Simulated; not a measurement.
## 5 guesses for GeW₂ and where they end

Method: DFT PBE, scalar-relativistic, plane waves, PAW. All cells share a 420 eV cutoff and Γ-centred k meshes spaced at most about 0.3 Å⁻¹ (about 0.25 or finer for metals, 2π included). No spin polarisation in the final relaxations.

Each guess was relaxed in cell and atoms at zero pressure, within the symmetry of its start. Temperature and zero-point effects are left out. Coordination counts Ge atoms around W (those within 1.25 times the shortest such distance or 1.15 times the sum of covalent radii, 1.27 where that leaves under three; a slash parts the counts of unlike sites).

| guess | made from | start group | V start (Å³/atom) | end group | V end (Å³/atom) | coordination at the end | gap on mesh (eV) | E over the lowest end (meV/atom) |
| --- | --- | --- | --- | --- | --- | --- | --- | --- |
| 1 | HfV2 type | Fd-3m | 19.2 | Fd-3m (cubic Laves (C15)) | 17.7 | W 6 | 0 | 424 |
| 2 | NbS2 type | P-6m2 | 23.9 | P-6m2 | 29.0 | W 3 | 0 | 905 |
| 3 | BaGa2 type | P6mm | 21.5 | ? | ? | ? | ? | ? |
| 4 | Ga2Cu type | P4/mmm | 16.9 | P4/mmm | 17.3 | W 4 | 0 | 582 |
| 5 | Cr2As type | P4/nmm | 15.6 | P4/nmm (Cu2Sb) | 16.1 | W 4/5 | 0 | 0 |

Guess 3 as it starts:

```cif
data_structure
_symmetry_space_group_name_H-M 'P6mm'
_symmetry_Int_Tables_number 183
_cell_length_a 4.0235
_cell_length_b 4.0235
_cell_length_c 4.5982
_cell_angle_alpha 90.000
_cell_angle_beta 90.000
_cell_angle_gamma 120.000
_cell_volume 64.47
loop_
_atom_site_label
_atom_site_type_symbol
_atom_site_symmetry_multiplicity
_atom_site_Wyckoff_symbol
_atom_site_fract_x
_atom_site_fract_y
_atom_site_fract_z
_atom_site_occupancy
Ge1 Ge 1 a 0.00000 0.00000 0.99679 1
W1 W 2 b 0.66667 0.33333 0.48761 1
```

Question: Fill in the missing row: what does this guess relax into, and where does it rank?

Answer: It ends in space group P6/mmm (No. 191), with a = 4.644 Å, c = 2.685 Å, 16.7 Å³/atom and no gap. It lies 0.52 eV/atom over the lowest end, above guess 1 and below guess 4. Counting Ge atoms around W, this end has W 6 and the lowest (guess 5) has W 4/5.

```cif
data_structure
_symmetry_space_group_name_H-M 'P6/mmm'
_symmetry_Int_Tables_number 191
_cell_length_a 4.6441
_cell_length_b 4.6441
_cell_length_c 2.6848
_cell_angle_alpha 90.000
_cell_angle_beta 90.000
_cell_angle_gamma 120.000
_cell_volume 50.15
loop_
_atom_site_label
_atom_site_type_symbol
_atom_site_symmetry_multiplicity
_atom_site_Wyckoff_symbol
_atom_site_fract_x
_atom_site_fract_y
_atom_site_fract_z
_atom_site_occupancy
Ge1 Ge 1 a 0.00000 0.00000 0.00000 1
W1 W 2 d 0.66667 0.33333 0.50000 1
```

The zero of energy is the elements' standard structures at the same level; no fitted shifts are applied.

Question: Is the lowest end bound against the elements?

Answer: No: its formation energy is +0.35 eV/atom. It can't be a ground state, since the elements alone are lower.

These runs have no spin–orbit coupling, which can matter for W. Cells relaxed within their symmetry can be saddle points. A lower structure may well exist outside this small set. Some structure types and database cells were kept out of the candidates from the start, so a known form may be missing.

Time and hardware: 5 of the runs behind this (PBE cell relaxation; inputs of 3 to 6 atoms) took 2.1 to 5.6 min of wall time each (median 4.1 min), on one thread of Intel Xeon at 2.5 GHz (Skylake/Cascade Lake). Launch command: `dft run input.yaml --threads 1 --pin off --max-ram 2560MiB --backend cpu --events-out ev --progress --plain --runs-dir out`. The hosts were shared, and the program was a development build.
